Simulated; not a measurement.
**La₂Cu₂Se₂O, a cell with a point defect**

```
Cu La Se O
1.0
     4.12991   -0.02871    0.09517
    -0.02871    4.18554    0.04653
     0.20586    0.10065    9.00262
Cu La Se O
2 2 2 1
Cartesian
  0.9863 3.2226 4.7572
  3.2024 0.9575 4.6735
  1.2148 1.2992 1.3725
  3.3797 3.1757 7.8886
  1.0756 0.9377 5.6467
  3.2884 3.2876 3.1730
  0.9597 3.1197 0.1107
```

The numbers come from plane-wave PAW DFT: r2SCAN, with U_eff = 2.94 eV on Cu d (atomic projectors), collinear spin, 500 eV, 4×4×2 Γ-centred k points, gaussian occupations (width 0.2136 eV). Nothing was relaxed.

The state carries no moments; the state need not be the lowest.

What does the stress say?

The pressure is 0.6 GPa (compression positive), so with the atoms held at these fractions the cell would first expand; the forces are large, so a full relaxation may end otherwise. The principal stresses -0.5, 0.7, 1.7 GPa differ, so its shape would change too.

Where is the largest force?

The largest is on Se5: 4.14 eV/Å, components (0.67, 2.53, 3.21). It makes 153° with the line to a nearest neighbour, Cu1 at 2.12 Å, pointing away from it.

Describe some of the short contacts.

Cu–Se at 2.12 Å: least valence density 0.75 e/Å³ and ELF 0.37 there. La–O at 2.23 Å: least valence density 0.63 e/Å³ and ELF 0.28 there. These are pseudo-fields; inside the PAW spheres they differ from the all-electron ones.

What happens at the Fermi level?

It is a metal on this mesh, though the bands barely overlap, with about 0.68 states/eV a cell as the mean within 0.25 eV of the Fermi level, mostly La d (73 %).

How is the charge shared?

Bader charges in e: La +1.26 to +1.53, Cu +0.32, Se -1.12 to -0.94, O -1.38. In the mean La gives up most and O takes most.

Origin: a cell with a point defect, so it need not be a known compound. Caveats: the input typed no starting moments; the k mesh is coarse if the cell is a metal; atoms or cell far from equilibrium; wide smearing.

Cost: the run behind this (7 atoms in its input) took 2.5 min of wall time on one thread (processor not recorded). The program was a development build.
